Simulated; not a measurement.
The elements of this relaxed trial crystal are hidden behind letters.

```
lattice vectors (Å)
   2.9709    0.0000    0.0000
   0.0000    5.5808    3.2647
   0.0000   -5.5808    3.2647
fractional positions
X 0.0000 0.0636 0.5104
X 0.0000 0.5104 0.0636
Z 0.0000 0.6268 0.6268
Q 0.0000 0.0492 0.0492
```

Level of theory: DFT PBE, scalar-relativistic, plane waves, PAW. Cutoff 420 eV, Γ-centred 16×8×8 mesh (4-atom cell), Gaussian smearing of 0.10 eV, no spin polarisation.

* Space group: Amm2 (No. 38)
* Conventional cell: a = 2.971 Å, b = 11.162 Å, c = 6.529 Å
* Volume per atom: 27.06 Å³
* Density: 6.54 g/cm³
* Formation energy: +0.09 eV/atom
* Gap on the 16×8×8 mesh of the 4-atom cell: 0 eV (a metal)

Energies are uncorrected and count from the elements' standard states at the same level.

**Question.** X is a p-block element of period 5, Z is a p-block element of period 5 and Q is a p-block element of period 4. Which elements are they?

**Answer.** X = In, Z = Sb, Q = As, so the formula is In2SbAs. Density times volume gives a mean mass of 6.54 × 27.06/1.6605 = 106.6 u per atom, and this set has 106.6 u. In is surrounded by 1 As at 2.94 Å, 2 In at 2.97 Å, 2 Sb at 3.26–3.34 Å, 2 In at 3.32 Å and 1 As at 3.53 Å; Sb has 1 As at 2.76 Å, 2 Sb at 2.97 Å and 4 In at 3.26–3.34 Å; As is surrounded by 1 Sb at 2.76 Å, 2 In at 2.94 Å, 2 As at 2.97 Å and 2 In at 3.53 Å. Other sets within the hints have nearly the same mass, so mass alone doesn't settle it; this one was computed.

Spin–orbit coupling, which can matter for Sb, is left out. A structure relaxed within its symmetry needn't be a true minimum. Another cell of In2SbAs relaxed alike, in Pmm2, lies 49 meV/atom lower, so this cell isn't the stable form at this level.

Wall-clock times with 4 atoms in the input, where recorded: PBE single point, 18 s; PBE cell relaxation (3 runs), 4.4 to 52 min each. They ran on one thread of Intel Xeon at 2.5 GHz (Skylake/Cascade Lake). Launch command: `dft run input.yaml --threads 1 --pin off --max-ram 2560MiB --backend cpu --events-out ev --progress --plain --runs-dir out`. The times give a sense of scale, and aren't a controlled comparison. The hosts were shared, so the times are rough. The program was a development build.
